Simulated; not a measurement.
## IrPt₂: a bulk modulus from differences

The cell was found from a proposed guess, not taken from experiment.

Method: DFT PBE, scalar-relativistic, plane waves, PAW. Cutoff 420 eV, Γ-centred 12×12×4 mesh (6-atom cell), Gaussian smearing of 0.10 eV, no spin polarisation.

```
Ir Pt
1.0
     2.76989    0.00000    0.00000
     0.00000    2.76989    0.00000
     0.00000    0.00000   11.93630
Ir Pt
2 4
Direct
  0.00000 0.50000 0.92332
  0.50000 0.00000 0.07668
  0.00000 0.50000 0.58570
  0.50000 0.00000 0.41430
  0.00000 0.50000 0.24193
  0.50000 0.00000 0.75807
```

The cell was set to several volumes, with shape and atoms relaxed at each where symmetry leaves them free. Pressure is positive in compression, and energies count from the lowest row. No row has a gap on its mesh.

```
row  V (Å³/atom)  P (GPa)  ΔE (meV/atom)
  1       13.432    49.36          246.5
  2       13.889        ?              ?
  3       14.347    20.06           53.5
  4       14.805     9.08           12.5
  5       15.263     0.02            0.0
  6       15.721    -7.43           11.0
  7       16.179   -13.54           41.4
  8       16.789   -19.93          105.9
```

**Question.** Find B = −V·ΔP/ΔV from rows 4 and 6 and from rows 1 and 3, and from the two its slope B′ and its value B0 at zero pressure.

**Answer.** Rows 4 and 6 give −(14.805 + 15.721)/2 × (-7.43 − (9.08))/(15.721 − 14.805) = 275.1 GPa at a mean pressure of 0.83 GPa. Rows 1 and 3 give −(13.432 + 14.347)/2 × (20.06 − (49.36))/(14.347 − 13.432) = 444.8 GPa at a mean pressure of 34.71 GPa. So B′ = (444.8 − 275.1)/(34.71 − (0.83)) = 5.01 and B0 = 275.1 − 5.01 × (0.83) = 270.9 GPa. A third-order Birch–Murnaghan fit to all the energies gives B0 = 272.9 GPa and B′ = 5.5.

**Question.** Estimate the pressure and energy of row 2.

**Answer.** From row 5, V0 = 15.263 × (1 + (0.02)/270.9) = 15.264 Å³/atom. Murnaghan's form P = (B0/B′)·[(V0/V)^B′ − 1] gives (270.9/5.01) × [(15.264/13.889)^5.01 − 1] = 32.70 GPa; the computed pressure is 33.33 GPa, so the estimate is off by -0.63 GPa. The work of compression from row 3, with the mean of the two pressures, gives ΔE = 53.5 + (32.70 + 20.06)/2 × (14.347 − 13.889)/160.2 × 1000 = 128.9 meV/atom (1 eV/Å³ = 160.2 GPa); the computed value is 129.1 meV/atom.

Spin–orbit coupling, which can matter for Ir and Pt, is left out. All volumes keep the k mesh of the relaxed cell. A later test with randomly moved atoms came back to the same energy, though modes that don't fit the test's cell weren't probed.

Wall-clock times with 6 atoms in the input, where recorded: PBE cell relaxation (2 runs), 24 s to 2 min each; PBE fixed-volume relaxation (7 runs), 64 s to 2 min each. They ran on one thread of Intel Xeon Platinum 8488C (Sapphire Rapids). Launch command: `dft run input.yaml --threads 1 --pin off --max-ram 2560MiB --backend cpu --events-out ev --progress --plain --runs-dir out`. The times give a sense of scale, and aren't a controlled comparison. The hosts were shared, and the program was a development build.
